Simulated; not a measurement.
The cell is Al4SbP3 as one 8-atom ordering (P3m1) on the wurtzite lattice; cell and atoms were relaxed with r2SCAN. The symmetry is P3m1 (No. 156, trigonal); a = 3.983 Å, c = 13.143 Å in the conventional setting, 22.57 Å³ an atom. P is surrounded by 4 Al at 2.39–2.41 Å; P is surrounded by 4 Al at 2.37–2.42 Å; P is surrounded by 4 Al at 2.39–2.42 Å; Sb is surrounded by 4 Al at 2.56–2.65 Å; Al is surrounded by 4 P at 2.39–2.42 Å; Al is surrounded by 1 P at 2.37 Å and 3 Sb at 2.56 Å; Al is surrounded by 3 P at 2.41 Å and 1 Sb at 2.65 Å.

```
P Sb Al
1.0
     3.98261    0.00000    0.00000
    -1.99130    3.44904    0.00000
     0.00000    0.00000   13.14319
P Sb Al
3 1 4
Direct
  0.66667 0.33333 0.98884
  0.66667 0.33333 0.51220
  0.33333 0.66667 0.75023
  0.33333 0.66667 0.24657
  0.66667 0.33333 0.80726
  0.66667 0.33333 0.33153
  0.33333 0.66667 0.56869
  0.33333 0.66667 0.04468
```

The questions ask for values computed with a plane-wave code on this geometry. All values are calculated for a non-magnetic cell, which may be hypothetical.

Given (12×12×2 mesh): The r2SCAN gap is indirect, 0.62 eV (Γ to M), below the direct gap of 0.86 eV at Γ.

**Question.** What does PBE give for the gap (12×12×2 mesh)?

**Answer.** PBE gives an indirect gap of 0.37 eV, from Γ to M; the least direct gap is 0.46 eV at Γ. The gap differs by -0.25 eV from r2SCAN's.

**Question.** Estimate the gap with HSE06 on 6×6×2.

**Answer.** With HSE06 the valence top lies at Γ and the conduction bottom at M, 0.93 eV higher; the smallest vertical gap, at Γ, is 1.10 eV. The gap differs by +0.31 eV from r2SCAN's.

**Question.** Estimate the gap with PBE0 on 6×6×2.

**Answer.** With PBE0 the valence top lies at Γ and the conduction bottom at M, 1.58 eV higher; the smallest vertical gap, at Γ, is 1.75 eV. The gap differs by +0.96 eV from r2SCAN's.

**Question.** Roughly how does the cost of the PBE+SOC run (12×12×2) compare with r2SCAN's (12×12×2)?

**Answer.** About 4 times as much (3 core-minutes against 60 core-seconds, on 4 threads of Arm Neoverse V2, on a shared host).

**Question.** What do these levels agree on?

**Answer.** r2SCAN covers 46 % of the step from PBE to HSE06, while HSE06 needs about 10 times r2SCAN's rough cost (on a coarser mesh). Spin-orbit coupling moves the least or the direct gap by up to 0.21 eV, so it has to be included where a tenth of an eV counts. Among these functionals the gap stays indirect.

Only the levels marked +SOC include spin-orbit coupling.

Small gaps with spin-orbit coupling can be splittings of inverted bands, not the fundamental gap; semilocal functionals often invert bands that the real crystal keeps in order.
